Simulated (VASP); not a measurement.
A run of VASP 6.6.1 is set up as follows.

File INCAR:

```
PREC = Accurate
ENCUT = 600
EDIFF = 1E-6
ISMEAR = 0
SIGMA = 0.02
LREAL = False
LASPH = True
NELM = 60
ALGO = Normal
ISIF = 3
LWAVE = False
LCHARG = False
GGA = PE
IBRION = 2
NSW = 40
EDIFFG = -0.02
LATTICE_CONSTRAINTS = .FALSE. .FALSE. .TRUE.
```

File KPOINTS:

```
Automatic mesh
0
Gamma
  6 6 5
```

The input POSCAR:

```
BaO
1.0
    3.9462098006      0.0000000000      0.0000000000
    0.0000000000      3.9462098006      0.0000000000
    0.0000000000      0.0000000000      5.5807834200
Ba O
2 2
Direct
    0.0000000000      0.0000000000      0.0000000000
    0.5000000000      0.5000000000      0.5000000000
    0.5000000000      0.5000000000      0.0000000000
    0.0000000000      0.0000000000      0.5000000000
```

Potentials or basis: VASP PAW PBE potentials, release 64 (Ba_sv, O).

Launch:

```console
$ cat potpaw_PBE.64/Ba_sv/POTCAR potpaw_PBE.64/O/POTCAR > POTCAR
$ mpirun -np 1 vasp_std > vasp.out
```

Q: What does it give for the relaxed cell?

A: a = 3.946 Å, b = 3.946 Å, c = 5.635 Å, α = 90.00°, β = 90.00°, γ = 90.00°.

Q: Predict the band gap on the k mesh.

A: 2.05 eV.

Final structure:
```
Ba O
1.0
     3.94621    0.00000    0.00000
     0.00000    3.94621    0.00000
     0.00000    0.00000    5.63549
Ba O
2 2
Direct
  0.00000 0.00000 0.00000
  0.50000 0.50000 0.50000
  0.50000 0.50000 0.00000
  0.00000 0.00000 0.50000
```

Caveat: spin-orbit coupling is left out, which moves the levels of the heavy elements; an odd mesh through Γ misses points on the zone boundary, where band edges often lie; the run breaks the cell's symmetry a little.

The PBE cell relaxation behind this (4 atoms in its input) needed 2.1 min of wall time on one MPI rank of Intel Xeon Platinum 8488C (Sapphire Rapids). The host was shared with other jobs.
